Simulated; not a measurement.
**SrB₂: competing structures**

Computed with an electronic-structure code, DFT PBE, scalar-relativistic, plane waves, PAW. Settings: cutoff 420 eV, Γ-centred meshes spaced at most about 0.3 Å⁻¹, and about 0.25 Å⁻¹ or finer for metals (2π included), Gaussian smearing. No spin polarisation.

The zero of energy is the elements' standard structures at the same level; no fitted shifts are applied.

These are static total energies at zero pressure. The comparison covers the computed candidates alone. Kohn–Sham gaps at this level usually fall short of measured ones.

Invented guesses were relaxed alike, and ends that match in structure were merged. ΔE counts from the first row. Coordination counts B atoms around Sr (those within 1.25 times the shortest such distance or 1.15 times the sum of covalent radii; a plus sign parts nearer from farther groups). The ends were matched against large subsets of the Crystallography Open Database and the Materials Project, so a missing match doesn't prove that a structure is unreported.

| # | reached from | type and space group | atoms | Å³/atom | coordination | ΔE (meV/atom) | gap on mesh (eV) | in databases |
| --- | --- | --- | --- | --- | --- | --- | --- | --- |
| 1 | a relaxed cell, shaken at random and relaxed again | Cmmm (No. 65) | 3 | 16.5 | Sr 4+8 | 0 | 0.00 | no match |
| 2 | YbGa2 type (P6_3/mmc), changed on relaxing | AlB2, P6/mmm (No. 191) | 3 | 13.9 | Sr 12 | 275 | 0.00 | no match |
| 3 | DyCo2 type (Fd-3m) | cubic Laves (C15), Fd-3m (No. 227) | 6 | 13.4 | Sr 12 | 1244 | 0.00 | no match |
| 4 | random cell | F-43m (No. 216) | 3 | 16.2 | Sr 4+6 | 1273 | 0.87 | no match |
| 5 | SiNi2 type (P6_3/mmc) | Ni2In, P6_3/mmc (No. 194) | 6 | 16.8 | Sr 3+8 | 1743 | 0.00 | no match |
| 6 | LuH2 type (Fm-3m) | fluorite, Fm-3m (No. 225) | 3 | 21.0 | Sr 8 | 2171 | 0.00 | no match |

The lowest: Space group Cmmm (No. 65), orthorhombic, a = 3.165 Å, b = 7.921 Å, c = 3.954 Å. Sr is surrounded by 4 B at 2.88 Å, 8 B at 3.15 Å and 2 Sr at 3.16 Å; B has 2 B at 1.60 Å, 2 Sr at 2.88 Å, 4 Sr at 3.15 Å and 2 B at 3.16 Å. Its energy over the elements is −0.10 eV/atom. It lies below the elements, which doesn't yet make it stable against other compounds or structures. An observed structure of this formula, if there is one, may be missing.

```
Sr B
1.0
     1.58233   -3.96064    0.00000
     1.58233    3.96064    0.00000
     0.00000    0.00000    3.95445
Sr B
1 2
Direct
  0.00000 0.00000 0.00000
  0.26397 0.73603 0.50000
  0.73603 0.26397 0.50000
```

The second: Space group P6/mmm (No. 191), hexagonal, a = 3.305 Å, c = 4.417 Å. Sr is surrounded by 12 B at 2.92 Å and 6 Sr at 3.30 Å; B has 3 B at 1.91 Å and 6 Sr at 2.92 Å. Counting B atoms around Sr, the first has Sr 4+8 and the second has Sr 12. The first holds B–B chains (shortest 1.60 Å); the second holds B–B nets (shortest 1.91 Å). Shaken at random and relaxed again, row 2 falls into row 1, 275 meV/atom lower, so it is a saddle point or a shallow minimum. Cells without such a test can be saddle points.

```cif
data_structure
_symmetry_space_group_name_H-M 'P 1'
_symmetry_Int_Tables_number 1
_cell_length_a 3.3050
_cell_length_b 3.3050
_cell_length_c 4.4168
_cell_angle_alpha 90.000
_cell_angle_beta 90.000
_cell_angle_gamma 120.000
_cell_volume 41.78
loop_
_atom_site_label
_atom_site_type_symbol
_atom_site_fract_x
_atom_site_fract_y
_atom_site_fract_z
_atom_site_occupancy
Sr1 Sr 0.00000 0.00000 0.50000 1
B1 B 0.33333 0.66667 0.00000 1
B2 B 0.66667 0.33333 0.00000 1
```

Some candidate types were left out of the draw beforehand, so a known form may be missing.
